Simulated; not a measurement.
Level of theory: DFT PBE, scalar-relativistic, plane waves, PAW. Cutoff 420 eV, Γ-centred meshes of about 0.25 Å⁻¹ or finer for metals and 0.3 Å⁻¹ for insulators (2π included), Gaussian smearing. No spin polarisation.

These are static total energies at zero pressure.

Two forms of SnGe2 were relaxed alike.

A.

```cif
data_structure
_symmetry_space_group_name_H-M 'P-3m1'
_symmetry_Int_Tables_number 164
_cell_length_a 3.9752
_cell_length_b 3.9752
_cell_length_c 5.0702
_cell_angle_alpha 90.000
_cell_angle_beta 90.000
_cell_angle_gamma 120.000
_cell_volume 69.39
loop_
_atom_site_label
_atom_site_type_symbol
_atom_site_symmetry_multiplicity
_atom_site_Wyckoff_symbol
_atom_site_fract_x
_atom_site_fract_y
_atom_site_fract_z
_atom_site_occupancy
Sn1 Sn 1 a 0.00000 0.00000 0.00000 1
Ge1 Ge 2 d 0.33333 0.66667 0.37976 1
```

B.

```cif
data_structure
_symmetry_space_group_name_H-M 'I4_1/amd:1'
_symmetry_Int_Tables_number 141
_cell_length_a 5.3813
_cell_length_b 5.3813
_cell_length_c 9.2491
_cell_angle_alpha 90.000
_cell_angle_beta 90.000
_cell_angle_gamma 90.000
_cell_volume 267.84
loop_
_atom_site_label
_atom_site_type_symbol
_atom_site_symmetry_multiplicity
_atom_site_Wyckoff_symbol
_atom_site_fract_x
_atom_site_fract_y
_atom_site_fract_z
_atom_site_occupancy
Sn1 Sn 4 a 0.00000 0.00000 0.00000 1
Ge1 Ge 8 e 0.50000 0.50000 0.14456 1
```

Question: Which would you expect to be lower, and how large is the difference?

Answer: A is lower, by 18 meV/atom. A has space group P-3m1 (No. 164), 23.1 Å³/atom and no gap on its mesh; B has space group I4_1/amd (No. 141), 22.3 Å³/atom and no gap. Counting Ge atoms around Sn (those within 1.25 times the shortest such distance or 1.15 times the sum of covalent radii; a plus sign parts nearer from farther groups), A has Sn 6 and B has Sn 4+2. The lower one is the more open, so pressure narrows the difference. Even the lower one lies +0.16 eV/atom against the reference forms of the elements (uncorrected), so neither is stable at this level. In A, Sn is surrounded by 6 Ge at 3.00 Å; Ge is surrounded by 3 Ge at 2.60 Å and 3 Sn at 3.00 Å. In B, around Sn lie 4 Ge at 2.86 Å and 2 Ge at 3.29 Å; around Ge lie 3 Ge at 2.67–2.71 Å, 2 Sn at 2.86 Å and 1 Sn at 3.29 Å. Both come from trial cells of a structure search, whose lowest cell (P-3m1, 28.0 Å³/atom) lies 118 meV/atom below the lower of the two.

The k mesh leaves some 4 meV/atom of noise in the energy of each metallic cell. Cells relaxed within their symmetry can be saddle points. Some types were kept out of the candidates beforehand, so the set may lack a known form.

Cost: 3 of the runs behind this (PBE cell relaxation; inputs of 3 to 6 atoms) took 1.8 to 7.5 min of wall time each, on one thread of Intel Xeon at 2.5 GHz (Skylake/Cascade Lake). Launch command: `dft run input.yaml --threads 1 --pin off --max-ram 2560MiB --backend cpu --events-out ev --progress --plain --runs-dir out`. The hosts were shared, so the times are rough. The program was a development build.
